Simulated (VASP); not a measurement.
# SnTe2 (Cmmm) in VASP: a series of runs

The runs below take SnTe2 through single point, relaxation of cell and atoms, with PBE.

All numbers are computed with VASP 6.6.1; they aren't measurements. Logs are shortened: lines on timing, memory, paths and dates and some standing lists are left out, and cuts for length are marked.

## Step 1: Starting point

The structure is orthorhombic, space group Cmmm (No. 65). The conventional cell has a = 6.061 Å, b = 8.322 Å, c = 4.204 Å, α = 90.00°, β = 90.00°, γ = 90.00°. Sn (site symmetry mmm) is surrounded by 4 Te at 3.14 Å. Te (site symmetry m2m) is surrounded by 2 Te at 3.07 Å and 2 Sn at 3.14 Å.

The cell was built by a generator and needn't be a form met in nature.

## Step 2: Single point, PBE

INCAR reads:

```
SYSTEM = SnTe2
PREC = Accurate
ENCUT = 520
EDIFF = 1E-7
ISMEAR = 0
SIGMA = 0.1
LREAL = .FALSE.
LASPH = .TRUE.
NELM = 100
ALGO = Fast
ISIF = 2
LWAVE = .FALSE.
LCHARG = .FALSE.
GGA = PE
NBANDS = 20
```

KPOINTS reads:

```
Automatic mesh
0
G
  10 10 10
  0 0 0
```

POSCAR reads:

```
SnTe2
1.0
    3.0305486376     -4.1610534917      0.0000000000
    3.0305486376      4.1610534917      0.0000000000
    0.0000000000      0.0000000000      4.2041630789
Sn Te
1 2
Direct
    0.0000000000      0.0000000000      0.5000000000
    0.7203971848      0.2796028152      0.0000000000
    0.2796028152      0.7203971848      0.0000000000
```

Potentials or basis: VASP PAW PBE potentials, release 64 (Sn_d, Te).

Started as:

```sh
$ cat potpaw_PBE.64/Sn_d/POTCAR potpaw_PBE.64/Te/POTCAR > POTCAR
$ mpirun -np 1 vasp_std > vasp.out
```

OUTCAR:

```text
SYSTEM = SnTe2
   PREC = Accurate
   ENCUT = 520
   EDIFF = 1E-7
   ISMEAR = 0
   LREAL = .FALSE.
   LASPH = .TRUE.
   NELM = 100
   ISIF = 2
   GGA = PE

 ion  position               nearest neighbor table
   1  0.000  0.000  0.500-   2 3.14   3 3.14   2 3.14   3 3.14
   2  0.720  0.280  0.000-   3 3.07   3 3.07   1 3.14   1 3.14   3 3.67
   3  0.280  0.720  0.000-   2 3.07   2 3.07   1 3.14   1 3.14   2 3.67

  LATTYP: Found a base centered orthorhombic cell.
 ALAT       =     6.0610972752
 B/A-ratio  =     1.3730363671
 C/A-ratio  =     0.6936306890

  Lattice vectors:

 A1 = (   3.0305486376,  -4.1610534917,   0.0000000000)
 A2 = (   3.0305486376,   4.1610534917,   0.0000000000)
 A3 = (   0.0000000000,   0.0000000000,   4.2041630789)

Analysis of symmetry for initial positions (statically):
=====================================================================
 Subroutine PRICEL returns:
 Original cell was already a primitive cell.

 Routine SETGRP: Setting up the symmetry group for a
 base centered orthorhombic supercell.

 Subroutine GETGRP returns: Found  8 space group operations
 (whereof  8 operations were pure point group operations)
 out of a pool of  8 trial point group operations.

The static configuration has the point symmetry D_2h.

Analysis of symmetry for dynamics (positions and initial velocities):
=====================================================================
 Subroutine PRICEL returns:
 Original cell was already a primitive cell.

 Routine SETGRP: Setting up the symmetry group for a
 base centered orthorhombic supercell.

 Subroutine GETGRP returns: Found  8 space group operations
 (whereof  8 operations were pure point group operations)
 out of a pool of  8 trial point group operations.

The dynamic configuration has the point symmetry D_2h.

 Subroutine INISYM returns: Found  8 space group operations
 (whereof  8 operations are pure point group operations),
 and found     1 'primitive' translations

----------------------------------------------------------------------------------------

                                     Primitive cell

  volume of cell :     106.0313

  direct lattice vectors                    reciprocal lattice vectors
     3.030548638 -4.161053492  0.000000000     0.164986628 -0.120161878  0.000000000
     3.030548638  4.161053492  0.000000000     0.164986628  0.120161878  0.000000000
     0.000000000  0.000000000  4.204163079     0.000000000  0.000000000  0.237859470

  length of vectors
     5.147678234  5.147678234  4.204163079     0.204106502  0.204106502  0.237859470

  position of ions in fractional coordinates (direct lattice)
     0.000000000  0.000000000  0.500000000
     0.720397185  0.279602815  0.000000000
     0.279602815  0.720397185  0.000000000

  ion indices of the primitive-cell ions
   primitive index   ion index
                 1           1
                 2           2
                 3           3

----------------------------------------------------------------------------------------

 KPOINTS: Automatic mesh

Automatic generation of k-mesh.
 Grid dimensions read from file:
 generate k-points for:   10   10   10

 Generating k-lattice:

  Cartesian coordinates                     Fractional coordinates (reciprocal lattice)
     0.016498663 -0.012016188  0.000000000     0.100000000  0.000000000  0.000000000
     0.016498663  0.012016188  0.000000000     0.000000000  0.100000000  0.000000000
     0.000000000  0.000000000  0.023785947     0.000000000  0.000000000  0.100000000

  Length of vectors
     0.020410650  0.020410650  0.023785947

  Shift w.r.t. Gamma in fractional coordinates (k-lattice)
     0.000000000  0.000000000  0.000000000

 Subroutine IBZKPT returns following result:
 ===========================================

 Found    186 irreducible k-points:

 Following reciprocal coordinates:
            Coordinates               Weight
  0.000000  0.000000  0.000000      1.000000
  0.100000  0.000000  0.000000      4.000000
  0.200000  0.000000  0.000000      4.000000
  0.300000 -0.000000  0.000000      4.000000
  0.400000  0.000000  0.000000      4.000000
  0.500000 -0.000000  0.000000      2.000000
[... 16 lines left out ...]
  0.300000  0.300000  0.000000      2.000000
  0.400000  0.300000  0.000000      4.000000
 [... further k-points ...]
   k-points           NKPTS =    186   k-points in BZ     NKDIM =    186   number of bands    NBANDS=     20
   number of dos      NEDOS =    301   number of ions     NIONS =      3
   total plane-waves  NPLWV =  51200
   dimension x,y,z NGX =    40 NGY =   40 NGZ =   32
   dimension x,y,z NGXF=    80 NGYF=   80 NGZF=   64
   ions per type =               1   2
   NGX,Y,Z   is equivalent  to a cutoff of  12.92, 12.92, 12.65 a.u.
   NGXF,Y,Z  is equivalent  to a cutoff of  25.84, 25.84, 25.31 a.u.
 SYSTEM =  SnTe2
   PREC   = accura    normal or accurate (medium, high low for compatibility)
   ISTART =      0    job   : 0-new  1-cont  2-samecut
   ICHARG =      2    charge: 1-file 2-atom 10-const
   ISPIN  =      1    spin polarized calculation?
   LNONCOLLINEAR =      F non collinear calculations
   LSORBIT =      F    spin-orbit coupling
   LASPH  =      T    aspherical Exc in radial PAW
   ENCUT  =  520.0 eV  38.22 Ry    6.18 a.u.   9.57  9.57  7.82*2*pi/ulx,y,z
   NELM   =    100;   NELMIN=  2; NELMDL= -5     # of ELM steps
   EDIFF  = 0.1E-06   stopping-criterion for ELM
   LREAL  =      F    real-space projection
   EDIFFG = 0.1E-05   stopping-criterion for IOM
   NSW    =      0    number of steps for IOM
   IBRION =     -1    ionic relax: 0-MD 1-quasi-New 2-CG
   NFREE  =      0    steps in history (QN), initial steepest desc. (CG)
   ISIF   =      2    stress and relaxation
   ISYM   =      2    0-nonsym 1-usesym 2-fastsym
   POTIM  = 0.5000    time-step for ionic-motion
   TEBEG  =    0.0;   TEEND  =   0.0 temperature during run
   PSTRESS=    0.0 pullay stress
   NELECT =      26.0000    total number of electrons
   NUPDOWN=      -1.0000    fix difference up-down
   EMIN   =  10.00;   EMAX   =-10.00  energy-range for DOS
   EFERMI =   0.00;   METHOD = LEGACY
   ISMEAR =     0;   SIGMA  =   0.10  broadening in eV -4-tet -1-fermi 0-gaus
   EFERMI_NEDOS =   21; number of points for ismear=-14 and -15
   IALGO  =     68    algorithm
   IMIX   =      4    mixing-type and parameters
     AMIX     =   0.40;   BMIX     =  1.00
     AMIX_MAG =   1.60;   BMIX_MAG =  1.00
  volume/ion in A,a.u.               =      35.34       238.51
  Fermi-wavevector in a.u.,A,eV,Ry     =   1.024679  1.936363 14.285674  1.049967
  Thomas-Fermi vector in A             =   2.158479
   LORBIT       =      0    0 simple, 1 ext, 2 COOP (PROOUT), +10 PAW based schemes
   GGA     = PE    functional components
   LHFCALC =     F    Hartree Fock is set to
   AEXX    =    0.0000 exact exchange contribution
   IVDW    =     0    specifies the selected vdW correction
   LEPSILON=     F    determine dielectric tensor
   LRPA    =     F    only Hartree local field effects (RPA)
 non-spin polarized calculation
 RMM-DIIS sequential band-by-band and
 Gauss-broadening in eV      SIGMA  =   0.10
  energy-cutoff  :      520.00
  volume of cell :      106.03
 maximum number of plane-waves:      2880
 NGX is ok and might be reduce to    40
   NGX = 19   NGY = 19   NGZ = 15

 number of electron      25.9999992 magnetization

 Free energy of the ion-electron system (eV)
  ---------------------------------------------------
  ext. energy  EPLUGINS =         0.00000000
  ---------------------------------------------------
  free energy    TOTEN  =        -9.85405512 eV

  energy without entropy =       -9.84358221  energy(sigma->0) =       -9.84881867

 E-fermi :   5.3897     XC(G=0):  -8.9304

 val. band max:        5.3870620110   @ k =  -0.1000   0.1000   0.1000
 cond. band min:       5.3915628760   @ k =   0.5000   0.1000   0.3000
 fundamental gap:      0.0045008649
 Fermi energy:         5.3896670291

 k-point     1 :       0.0000    0.0000    0.0000
  band No.  band energies     occupation
      1     -16.4902      2.00000
      2     -16.4498      2.00000
      3     -16.4464      2.00000
      4     -16.3524      2.00000
      5     -16.3499      2.00000
      6      -7.1760      2.00000
[... 12 lines left out ...]
     19      12.3845      0.00000
     20      12.6190      0.00000

 k-point     2 :       0.1000    0.0000    0.0000
  band No.  band energies     occupation
      1     -16.4903      2.00000
      2     -16.4497      2.00000
      3     -16.4464      2.00000
      4     -16.3524      2.00000
      5     -16.3499      2.00000
      6      -7.1270      2.00000
[... 12 lines left out ...]
     19      12.1968      0.00000
     20      12.7318      0.00000

 k-point     3 :       0.2000    0.0000    0.0000
  band No.  band energies     occupation
      1     -16.4903      2.00000
      2     -16.4494      2.00000
      3     -16.4464      2.00000
      4     -16.3525      2.00000
      5     -16.3498      2.00000
      6      -6.9812      2.00000
[... 12 lines left out ...]
     19      11.8222      0.00000
     20      12.8558      0.00000

 k-point     4 :       0.3000   -0.0000    0.0000
  band No.  band energies     occupation
      1     -16.4903      2.00000
      2     -16.4492      2.00000
      3     -16.4464      2.00000
      4     -16.3526      2.00000
      5     -16.3497      2.00000
      6      -6.7422      2.00000
[... 429 lines left out ...]
 k-point    23 :       0.3000    0.3000    0.0000
  band No.  band energies     occupation
      1     -16.4905      2.00000
      2     -16.4485      2.00000
      3     -16.4465      2.00000
      4     -16.3528      2.00000
      5     -16.3495      2.00000
      6      -5.9729      2.00000
[... 12 lines left out ...]
     19      11.9507      0.00000
     20      13.0503      0.00000

 k-point    24 :       0.4000    0.3000    0.0000
  band No.  band energies     occupation
      1     -16.4906      2.00000
      2     -16.4483      2.00000
      3     -16.4465      2.00000
      4     -16.3529      2.00000
      5     -16.3494      2.00000
      6      -6.2406      2.00000
[... 12 lines left out ...]
     19      12.0408      0.00000
     20      12.6990      0.00000

 [... further k-points ...]

------------------------ aborting loop because EDIFF is reached ----------------------------------------

  FORCE on cell =-STRESS in cart. coord.  units (eV):
  Direction    XX          YY          ZZ          XY          YZ          ZX
  --------------------------------------------------------------------------------------
  -------------------------------------------------------------------------------------
  Total       -0.0403097      0.0078817     -0.0018668     -0.0000000      0.0000000      0.0000000
  in kB       -0.6090967      0.1190961     -0.0282077     -0.0000000      0.0000000      0.0000000
  external PRESSURE =      -0.1727361 kB  Pullay stress =       0.0000000 kB

 VOLUME and BASIS-vectors are now :
 -----------------------------------------------------------------------------
  energy-cutoff  :      520.00
  volume of cell :      106.03
      direct lattice vectors                 reciprocal lattice vectors
     3.030548638 -4.161053492  0.000000000     0.164986628 -0.120161878  0.000000000
     3.030548638  4.161053492  0.000000000     0.164986628  0.120161878  0.000000000
     0.000000000  0.000000000  4.204163079     0.000000000  0.000000000  0.237859470

 POSITION                                       TOTAL-FORCE (eV/Angst)
 -----------------------------------------------------------------------------------
      0.00000      0.00000      2.10208         0.000000      0.000000      0.000000
      3.03055     -1.83417      0.00000         0.000000      0.005118     -0.000000
      3.03055      1.83417      0.00000         0.000000     -0.005118      0.000000
 -----------------------------------------------------------------------------------
    total drift:                               -0.000000     -0.000000      0.000000

  FREE ENERGIE OF THE ION-ELECTRON SYSTEM (eV)
  ---------------------------------------------------
  free  energy   TOTEN  =        -9.8540551226 eV

  energy  without entropy=       -9.8435822132  energy(sigma->0) =       -9.84881867
```

Wall time 5.9 min (1 thread of AMD EPYC 7R13 (Zen 3), shared host); peak memory 0.47 GiB.

Results:

```
Free energy            : -9.8541 eV
Pressure               : 0.0 GPa
Largest force          : 0.005 eV/Å
Band gap on the k mesh : none (metal or under the smearing width)
```

Forces on the atoms (eV/Å):
```
Sn   0.000  0.000  0.000
Te   0.000  0.005  0.000
Te   0.000 -0.005  0.000
```

## Step 3: Single point, PBE

This run uses another cell than the first one, of 37.10 Å³/atom, 1.050 times its volume.

INCAR reads:

```
PREC = Accurate ; ENCUT = 520
EDIFF = 1E-6 ; ISMEAR = 0
SIGMA = 0.1 ; LREAL = False
LASPH = True ; NELM = 100
ALGO = Normal ; ISIF = 2
LWAVE = False ; LCHARG = True
GGA = PE ; LELF = True
LVHAR = True ; NBANDS = 20
```

KPOINTS reads:

```
Automatic mesh
0
Gamma
  4 4 4
```

POSCAR reads:

```
SnTe2
1.0
    3.0525595848     -3.4230385334      0.0000000000
    3.0525595848      3.4230385334      0.0000000000
    0.0000000000      0.0000000000      5.3255048277
Sn Te
1 2
Direct
    0.0000000000      0.0000000000      0.5000000000
    0.7419691678      0.2580308322      0.0000000000
    0.2580308322      0.7419691678      0.0000000000
```

Potentials or basis: VASP PAW PBE potentials, release 64 (Sn_d, Te).

Started as:

```sh
$ cat potpaw_PBE.64/Sn_d/POTCAR potpaw_PBE.64/Te/POTCAR > POTCAR
$ mpirun -np 1 vasp_std > vasp.out
```

Run time: 28 s. Hardware: 1 thread of Intel Xeon Platinum 8259CL at 2.50GHz (Skylake/Cascade Lake), shared host; peak memory 0.23 GiB.

The run converged. Its results:

* Free energy: -9.6157 eV
* Pressure: 0.0 GPa
* Largest force: 0.010 eV/Å
* Band gap on the k mesh: none (metal or under the smearing width)

Forces on the atoms (eV/Å):
```
Sn   0.000  0.000  0.000
Te   0.000  0.010  0.000
Te   0.000 -0.010  0.000
```

Stress tensor (GPa, compression positive):
```
-0.14  0.00  0.00
 0.00 -0.04  0.00
 0.00  0.00  0.11
```

Levels at points of the mesh, in eV from the Fermi level:
| k point | band 9 | band 10 | band 11 | band 12 | band 13 | band 14 | band 15 | band 16 | band 17 | band 18 |
| --- | --- | --- | --- | --- | --- | --- | --- | --- | --- | --- |
| (0.00, 0.00, 0.00) | -4.34 | -4.32 | -2.63 | -0.33 | 0.07 | 0.46 | 2.27 | 2.96 | 3.22 | 4.61 |
| (0.50, 0.00, 0.00) | -3.28 | -2.44 | -2.14 | -1.71 | -1.46 | -1.31 | -0.35 | 2.48 | 3.42 | 6.25 |
| (0.50, 0.50, 0.00) | -5.55 | -3.44 | -2.51 | -2.26 | -0.35 | 0.44 | 1.61 | 2.35 | 3.88 | 4.06 |
| (0.00, 0.00, 0.50) | -4.29 | -3.40 | -1.80 | -1.08 | 0.52 | 1.07 | 2.18 | 2.75 | 3.23 | 3.96 |
| (0.50, 0.00, 0.50) | -3.72 | -2.46 | -2.18 | -1.39 | -1.29 | -0.17 | 0.69 | 3.01 | 3.33 | 5.40 |
| (0.50, 0.50, 0.50) | -5.35 | -5.34 | -3.82 | -0.90 | -0.83 | 2.29 | 3.19 | 3.34 | 4.09 | 5.23 |

The run has no spin-orbit coupling, so splittings on Te are missing.

(Part 1 of 2 ends here.)
